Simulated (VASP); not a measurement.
# LaP in VASP: one cell, several levels of theory

What does VASP give for LaP built on the rocksalt prototype, under -3.1 % shear in the xy plane, the cell held fixed? Runs: PBE, r2SCAN. The results are then set beside those of the unnamed code for the same cell.

The runs shown are made with VASP 6.6.1. PAW datasets, plane waves. Computed at 0 K without zero-point motion; spin polarisation is off.

## (1) Starting point

The cell comes from an earlier relaxation with r2SCAN in another program, then strained, with the atoms relaxed again.

The symmetry is Immm (No. 71, orthorhombic); conventional cell a = 4.229 Å, b = 4.362 Å, c = 6.075 Å, 28.02 Å³ an atom. La has 6 P at 3.04 Å; P has 6 La at 3.04 Å.

Coordinates:

```cif
data_structure
_symmetry_space_group_name_H-M 'P 1'
_symmetry_Int_Tables_number 1
_cell_length_a 4.2959
_cell_length_b 4.2959
_cell_length_c 4.2288
_cell_angle_alpha 60.515
_cell_angle_beta 60.515
_cell_angle_gamma 61.027
_cell_volume 56.03
loop_
_atom_site_label
_atom_site_type_symbol
_atom_site_fract_x
_atom_site_fract_y
_atom_site_fract_z
_atom_site_occupancy
La1 La 0.00000 0.00000 0.00000 1
P1 P 0.50000 0.50000 0.50000 1
```

## (2) PBE at this geometry

Input file INCAR:

```
ENCUT = 520.000000
SIGMA = 0.020000
EDIFF = 1.00e-07
GGA = PE
PREC = Accurate
IBRION = -1
ISIF = 2
ISMEAR = -1
NBANDS = 15
NELM = 120
NSW = 0
LASPH = .TRUE.
LCHARG = .TRUE.
LELF = .TRUE.
LWAVE = .FALSE.
LREAL = .FALSE.
```

Input file KPOINTS:

```
KPOINTS created by Atomic Simulation Environment
0
Gamma
8 8 8
0 0 0
```

Input file KPOINTS_OPT:

```
special points
6
Reciprocal
0.0000000000 0.0000000000 0.0000000000 1
0.5000000000 0.0000000000 0.5000000000 1
0.6250000000 0.2500000000 0.6250000000 1
0.3750000000 0.3750000000 0.7500000000 1
0.5000000000 0.5000000000 0.5000000000 1
0.5000000000 0.2500000000 0.7500000000 1
```

Input file POSCAR:

```
La P
 1.0000000000000000
    -0.0472322561750001    3.0374441269250001    3.0374441269246111
     3.0374441269250001   -0.0472322561750001    3.0374441269246111
     2.9902118708000001    2.9902118708000001    0.0000000000492222
 La  P
   1   1
Cartesian
  0.0000000000000000  0.0000000000000000  0.0000000000000000
  2.9902118707749996  2.9902118707749996  3.0374441269492212
```

Potentials: the recommended PBE PAW datasets, 16 valence electrons in the neutral cell.

The run is started by

```
$ mpirun -np 1 vasp_std
```

## (3) r2SCAN

Input file INCAR:

```
ENCUT = 520.000000
SIGMA = 0.020000
EDIFF = 1.00e-07
ALGO = Normal
METAGGA = R2SCAN
PREC = Accurate
IBRION = -1
ISIF = 2
ISMEAR = -1
NBANDS = 15
NELM = 120
NSW = 0
LASPH = .TRUE.
LCHARG = .FALSE.
LWAVE = .FALSE.
LREAL = .FALSE.
```

KPOINTS is that of step 2.

KPOINTS_OPT is that of step 2.

POSCAR is that of step 2.

Q: Predict the outcome of this session. Wanted: for each run, gap; pressure; the unnamed code: gap; the unnamed code: pressure.

As calculated:

```
 level  gap (eV)  pressure (GPa)  unnamed: gap (eV)  unnamed: pressure (GPa)
   PBE     -0.18           -0.88             -0.17                   -0.75
r2SCAN      0.04           -0.31              0.04                   -0.10
```

A negative gap is an overlap of bands.

**Reading.** The gap spans -0.18 eV (PBE) to 0.04 eV (r2SCAN). Spin-orbit coupling is left out, though the cell holds La (Z = 57); in an element this heavy it can shift bands and gaps by tenths of an eV. At this one volume the pressure spans -0.9 GPa (PBE) to -0.3 GPa (r2SCAN): r2SCAN wants the largest cell and PBE the smallest. The two programs agree on the gap within 0.02 eV, far less than the spread between functionals. The two codes have different PAW datasets and cutoffs.

Wall-clock times with 2 atoms in the input: PBE single point, 31 s; r2SCAN single point, 2.6 min. They ran on one MPI rank of Intel Xeon 6975P-C. The times give a sense of scale, and aren't a controlled comparison. The hosts were shared with other jobs.
